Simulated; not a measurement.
## Bands of TiS2

```xyz
3
Lattice="0.0000 2.9964 2.9964 2.9964 0.0000 2.9964 2.9964 2.9964 0.0000" Properties=species:S:1:pos:R:3 pbc="T T T"
Ti    0.0000    0.0000    0.0000
S     1.4982    1.4982    1.4982
S     4.4946    4.4946    4.4946
```

Atoms are numbered in the order listed.

The cell was built from the fluorite type and relaxed in the same program, and has space group Fm-3m; it needn't be a known or the stable phase.

All numbers below come from an electronic-structure code, DFT, PBE, all-electron LAPW, scalar-relativistic.

The runs use a Γ-centred 10×10×10 k mesh, Fermi–Dirac smearing of 0.05 eV, basis error target 1 meV/atom, no spin polarisation.

Points in fractions of the reciprocal vectors of this cell: Γ (0, 0, 0), X (0.5, 0, 0.5), U (0.625, 0.25, 0.625), K (0.375, 0.375, 0.75), L (0.5, 0.5, 0.5), W (0.5, 0.25, 0.75). The path joins them by straight lines in the order Γ–X–U–K–Γ–L–W–X; legs that retrace an earlier one aren't tabulated. Energies are in eV from the Fermi level.

**Question.** Metal or insulator at this level of theory?

**Answer.** No gap opens: metallic or semimetallic.

**Question.** Tabulate bands 17 to 22, counted from the lowest band of the run, along the path.

**Answer.** 
```tsv
k (1/Å)	point	band 17	band 18	band 19	band 20	band 21	band 22
0.00	Γ	-5.17	-0.67	-0.67	-0.67	-0.25	-0.25
0.26		-4.49	-2.31	-0.73	-0.73	-0.16	0.34
0.52		-4.45	-2.85	-1.08	-1.08	0.07	0.27
0.79		-5.07	-1.57	-1.57	-0.83	-0.05	0.33
1.05	X	-5.03	-1.79	-1.79	-0.21	0.44	0.82
1.14		-5.01	-1.83	-1.79	-0.16	0.45	0.79
1.23		-4.95	-1.97	-1.80	-0.04	0.45	0.68
1.33		-4.85	-2.19	-1.81	0.09	0.46	0.47
1.42	U	-4.71	-2.46	-1.82	0.12	0.19	0.49
1.58		-4.16	-2.82	-1.76	-0.07	0.27	0.50
1.74		-3.55	-3.35	-1.71	-0.16	0.33	0.49
1.90		-4.16	-2.82	-1.76	-0.07	0.27	0.50
2.06	K	-4.71	-2.46	-1.82	0.12	0.19	0.49
2.34		-4.05	-3.45	-2.04	-1.00	0.12	0.61
2.62		-3.31	-3.26	-3.05	-0.99	0.00	0.71
2.90		-4.61	-1.80	-1.70	-0.73	0.01	0.49
3.17	Γ	-5.17	-0.67	-0.67	-0.67	-0.25	-0.25
3.40		-4.84	-1.34	-1.34	-1.17	0.24	0.24
3.63		-4.11	-2.16	-2.12	-2.12	0.40	0.40
3.85		-3.56	-2.93	-2.73	-2.73	0.19	0.19
4.08	L	-3.56	-3.02	-3.01	-3.01	0.07	0.07
4.27		-4.00	-3.07	-2.38	-2.37	0.14	0.16
4.45		-3.83	-3.22	-1.87	-1.26	0.30	0.32
4.64		-3.55	-3.35	-1.71	-0.16	0.33	0.49
4.82	W	-3.40	-3.40	-1.70	0.30	0.49	0.55
4.95		-4.03	-2.77	-1.72	0.25	0.52	0.53
5.08		-4.56	-2.24	-1.75	0.09	0.47	0.65
5.22		-4.91	-1.90	-1.77	-0.12	0.45	0.77
5.35	X	-5.03	-1.79	-1.79	-0.21	0.44	0.82
```

Run time: the run behind this (3 atoms in its input) took 9.6 s (wall time) on one thread (processor not recorded). The program was a development build.
